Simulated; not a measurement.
**VRe3: from a trial structure to a relaxed crystal**

Method: DFT PBE, scalar-relativistic, plane waves, PAW. Cutoff 420 eV, Γ-centred k mesh, Gaussian smearing, no spin polarisation in the final step.

The start puts VRe3 on the BiF3 (D0_3) structure type (Fm-3m, No. 225), with V in place of Bi, Re in place of F, at a guessed volume.

```
CELL_PARAMETERS angstrom
0.00000 3.17390 3.17390
3.17390 0.00000 3.17390
3.17390 3.17390 0.00000
ATOMIC_POSITIONS crystal
V 0.00000 0.00000 0.00000
Re 0.50000 0.50000 0.50000
Re 0.25000 0.25000 0.25000
Re 0.75000 0.75000 0.75000
```

Cell and atoms relax at zero pressure; the relaxation can't lower the symmetry of the start. After a coarse first stage the cell is made exact in the group found at 0.06 Å.

Formation energies are uncorrected and refer to the elements' standard structures at the same level.

Q: Which crystal results?

A: It keeps Fm-3m (No. 225). The result has the BiF3 (D0_3) structure. Conventional cell: a = 6.156 Å. V is coordinated by 8 Re at 2.67 Å and 6 Re at 3.08 Å; Re on Wyckoff site b (1 atom of the primitive cell) is coordinated by 8 Re at 2.67 Å and 6 V at 3.08 Å; Re on Wyckoff site c (2 atoms of the primitive cell) has 4 Re at 2.67 Å, 4 V at 2.67 Å and 6 Re at 3.08 Å.

```xyz
4
Lattice="0.0000 3.0782 3.0782 3.0782 0.0000 3.0782 3.0782 3.0782 0.0000" Properties=species:S:1:pos:R:3 pbc="T T T"
V     0.0000    0.0000    0.0000
Re    3.0782    3.0782    3.0782
Re    1.5391    1.5391    1.5391
Re    4.6173    4.6173    4.6173
```

Q: What are its volume, energy, density and gap?

A: The volume per atom is 14.58 Å³ and the density is 17.35 g/cm³. The energy over the elements is -0.05 eV/atom and the gap on the 14×14×14 mesh is 0 eV (a metal).

The final run used a 14×14×14 mesh on its 4-atom cell and 0.10 eV smearing. For metals, differences of a few meV/atom aren't resolved. Spin–orbit coupling is left out. Symmetry constrained the relaxation, so the result can be a saddle point.

Cost: 3 runs of about 1 core-minutes in all, on Arm Neoverse V1 (shared hosts).